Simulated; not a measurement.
A single layer of TaSeS after relaxation (a trial structure of the 1T type):

```yaml
crystal:
  lattice:
    - [3.40144, 0.00000, 0.00000]
    - [-1.70072, 2.94574, 0.00000]
    - [0.00000, 0.00000, 32.00000]
  periodic: [true, true, false]
  atoms:
    - { symbol: Ta, position: [0.00000, 0.00000, 0.50217] }
    - { symbol: S, position: [0.33333, 0.66667, 0.54894] }
    - { symbol: Se, position: [0.66667, 0.33333, 0.44889] }
```

These are results of an electronic-structure code, DFT PBE+D3(BJ), scalar-relativistic, plane waves, PAW, not measurements. Settings: cutoff 420 eV, Γ-centred mesh 15×15×1 on the computed 3-atom cell, Gaussian smearing of 0.10 eV; no spin polarisation. No periodic images along c.

```json
{
  "Band gap on the sampled k points": "none (metal)",
  "Work function": "5.03 eV (top face), 4.63 eV (bottom face)",
  "Bader charges (e)": "Ta1 1.72, S2 -0.94, Se3 -0.78"
}
```

Spin-orbit coupling is left out, which matters for the bands of heavy elements. Spin polarisation was left out, and a magnetic state may lie lower.

The PBE+D3(BJ) single point behind this (3 atoms in its input) took 1.9 min of wall time on one thread (processor not recorded). The program was a development build.
